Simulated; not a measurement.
# Mg started on a S site next to S started in the widest void in zincblende ZnS, 65 atoms, charge 0

All numbers come from an electronic-structure code (PAW, plane waves, no spin–orbit coupling) at the single k point (¼, ¼, ¼) without its symmetry partners. The atoms were relaxed with PBEsol in a fixed cell; other functionals are single points on those atoms unless said otherwise. The valence top and gap of the host come from its small cell on a dense mesh, with the band extrema sought between the mesh points, lined up by the mean potential, PBEsol gap 2.09 eV, r²SCAN gap 2.79 eV.

Relaxed structure:

```
Zn S Mg
1.0
    10.71254    0.00000    0.00000
     0.00000   10.71254    0.00000
     0.00000    0.00000   10.71254
Zn S Mg
32 32 1
Direct
  0.99902 0.99971 0.00014
  0.99754 0.00214 0.50164
  0.99921 0.50123 0.00421
  0.01260 0.49951 0.49760
  0.49652 0.99830 0.00372
  0.49567 0.00579 0.50309
  0.49530 0.50150 0.00243
  0.47377 0.49077 0.50566
  0.24750 0.24954 0.00328
  0.24084 0.24099 0.50099
  0.24498 0.75163 0.00333
  0.24781 0.75251 0.50382
  0.74880 0.24069 0.00772
  0.74730 0.24630 0.50364
  0.74685 0.75211 0.00354
  0.72305 0.77190 0.51156
  0.24944 0.99947 0.25122
  0.24708 0.99783 0.75371
  0.24751 0.50160 0.25194
  0.24796 0.50070 0.75565
  0.75116 0.00510 0.25035
  0.74794 0.00231 0.75304
  0.75337 0.49954 0.24062
  0.74716 0.48771 0.77995
  0.99963 0.25030 0.25025
  0.99962 0.24907 0.75547
  0.00342 0.75522 0.24776
  0.99293 0.75230 0.74814
  0.49519 0.24951 0.25101
  0.49373 0.25096 0.75554
  0.50077 0.75215 0.25593
  0.49650 0.75048 0.75486
  0.12294 0.12326 0.12659
  0.11989 0.12265 0.63022
  0.12422 0.62543 0.12641
  0.12380 0.62633 0.62882
  0.62011 0.12362 0.12938
  0.62066 0.12807 0.62988
  0.62188 0.62570 0.12720
  0.37165 0.37560 0.12821
  0.35726 0.36208 0.62977
  0.37212 0.87284 0.12782
  0.37488 0.87580 0.62759
  0.87461 0.36977 0.12253
  0.87130 0.38085 0.62684
  0.87320 0.87697 0.12651
  0.87405 0.88410 0.62758
  0.37079 0.12636 0.37631
  0.37056 0.12234 0.87921
  0.37116 0.62650 0.37763
  0.36685 0.62655 0.88279
  0.87419 0.12847 0.37675
  0.87307 0.12514 0.87740
  0.89301 0.61130 0.35934
  0.87326 0.62623 0.87991
  0.12721 0.36991 0.37430
  0.12160 0.37516 0.87881
  0.12361 0.87724 0.37788
  0.12036 0.87291 0.87582
  0.62298 0.37960 0.37942
  0.61866 0.36126 0.89242
  0.61621 0.89306 0.36837
  0.62262 0.87567 0.87678
  0.57182 0.56538 0.68260
  0.73248 0.54790 0.51803
```

Chemical potentials μ are those of reference phases of the elements at zero temperature by the same functional (the usual solids, diamond for C, grey Sn, and the molecules H2, N2, O2, F2, Cl2, Br2 and S8).

```
functional  E(defect) − E(host) − Σ nμ + q·E_VBM (eV)  monopole (eV)  alignment (eV)  formation energy at E_F = VBM (eV)  moment (μB)            wall time, shared host
    PBEsol                                       3.54           0.00            0.00                                3.54  0 (no spin)  28 s on NVIDIA H100 (relaxation)
    r²SCAN                                       4.04           0.00            0.00                                4.04  0 (no spin)              8.6 s on NVIDIA H100
```

r²SCAN one-electron levels near the gap (the ten most localised at most), from the host's valence top:

```csv
level (eV),spin,filling,atoms sharing it,element of the atom with most weight
-0.28,both,2.00,26.0,spread
-0.04,both,2.00,43.0,spread
0.02,both,2.00,21.0,spread
2.55,both,2.00,6.3,Zn
```

The charge may sit partly in a band of the host, at the cell's one k point and not at the band edge; then the formation energy is too high and the charge correction doesn't apply as it stands.

All elements are taken at their own reference at once; growth conditions shift these energies, within the limits that competing phases set.

One k point and a cell of this size can leave errors of several tenths of an eV in such numbers.
